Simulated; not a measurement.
## Relaxing GaNi

All numbers below come from an electronic-structure code, DFT PBE, scalar-relativistic, plane waves, PAW. Cutoff 420 eV, Γ-centred k mesh, Gaussian smearing, no spin polarisation in the final step.

GaNi was placed on the rock salt structure type (Fm-3m, No. 225), with Ga in place of Na, Ni in place of Cl, at a guessed volume.

```
Ga Ni
1.0
     0.00000    2.29058    2.29058
     2.29058    0.00000    2.29058
     2.29058    2.29058    0.00000
Ga Ni
1 1
Direct
  0.00000 0.00000 0.00000
  0.50000 0.50000 0.50000
```

Cell and atoms relax at zero pressure; the relaxation can't lower the symmetry of the start. After a coarse first stage the cell is made exact in the group found at 0.06 Å.

Energies over the elements count from the elements' standard structures at the same level, with no empirical corrections.

Task: Which crystal results?

Result: It keeps Fm-3m (No. 225). The result has the rock salt structure. Conventional cell: a = 4.869 Å. Around Ga lie 6 Ni at 2.43 Å; Ni is coordinated by 6 Ga at 2.43 Å.

```cif
data_structure
_symmetry_space_group_name_H-M 'Fm-3m'
_symmetry_Int_Tables_number 225
_cell_length_a 4.8694
_cell_length_b 4.8694
_cell_length_c 4.8694
_cell_angle_alpha 90.000
_cell_angle_beta 90.000
_cell_angle_gamma 90.000
_cell_volume 115.46
loop_
_atom_site_label
_atom_site_type_symbol
_atom_site_symmetry_multiplicity
_atom_site_Wyckoff_symbol
_atom_site_fract_x
_atom_site_fract_y
_atom_site_fract_z
_atom_site_occupancy
Ga1 Ga 4 a 0.00000 0.00000 0.00000 1
Ni1 Ni 4 b 0.50000 0.00000 0.00000 1
```

Task: What are its volume, energy, density and gap?

Result: The volume per atom is 14.43 Å³ and the density is 7.39 g/cm³. The energy over the elements is 0.00 eV/atom and the gap on the 20×20×20 mesh is 0 eV (a metal).

The final run used a 20×20×20 mesh on its 2-atom cell and 0.10 eV smearing. The k mesh leaves about 4 meV/atom of noise in metals. Symmetry constrained the relaxation, so the result can be a saddle point.

Cost: 3 runs of about 0.23 core-minutes in all, on Intel Xeon 6975P-C (Granite Rapids) (shared hosts).